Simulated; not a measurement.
**Notes on AuCNO**

```
N Au O C
1.0
     5.43976    0.00000    0.00000
     0.00000    6.33330    0.00000
     0.00000    0.00000    3.39526
N Au O C
2 2 2 2
Direct
  0.78650 0.25000 0.22110
  0.21350 0.75000 0.77890
  0.00000 0.00000 0.00000
  0.00000 0.50000 0.00000
  0.37720 0.25000 0.44150
  0.62280 0.75000 0.55850
  0.57920 0.25000 0.32590
  0.42080 0.75000 0.67410
```

Method: PBE, no spin polarisation; PAW, plane waves to 420 eV, 5×4×8 Γ-centred mesh, fermi-dirac occupations (width 0.1 eV), atoms fixed.

Problem. Is there a gap, and of what kind?

Solution. The gap is 2.29 eV, indirect (the least direct gap found is 2.55 eV).

Problem. How is the charge shared?

Solution. Bader charges in e: Au +0.49, C +2.04, N -1.35, O -1.18. In the mean C gives up most and N takes most.

Problem. Is it stable against the elements?

Solution. -0.06 eV an atom against the elements' usual phases (free molecules for gases, crystals otherwise, with no correction for O₂ or N₂), so it is bound against them; other compounds may still compete. Relaxing would lower it.

Problem. Is the cell too large or too small?

Solution. The pressure is 7.1 GPa (compression positive), so with the atoms held at these fractions the cell would first expand; the forces are large, so a full relaxation may end otherwise. The principal stresses -0.7, 3.9, 18.0 GPa differ, so its shape would change too.

Problem. Which orbitals make up the band edges?

Solution. Within 0.7 eV of the edges, the states project mainly on Au d (56 %), Au s (14 %) and N p (14 %) below the gap and on Au s (41 %) and C p (20 %) above it.

Origin: a known structure type with other elements, at an estimated volume, so it need not be a known compound. Caveats: no spin-orbit coupling, which can shift this gap by tenths of an eV; atoms or cell far from equilibrium.

Timing: the run behind this (8 atoms in its input) took 3.2 min of wall time on one thread (processor not recorded). The program was a development build.
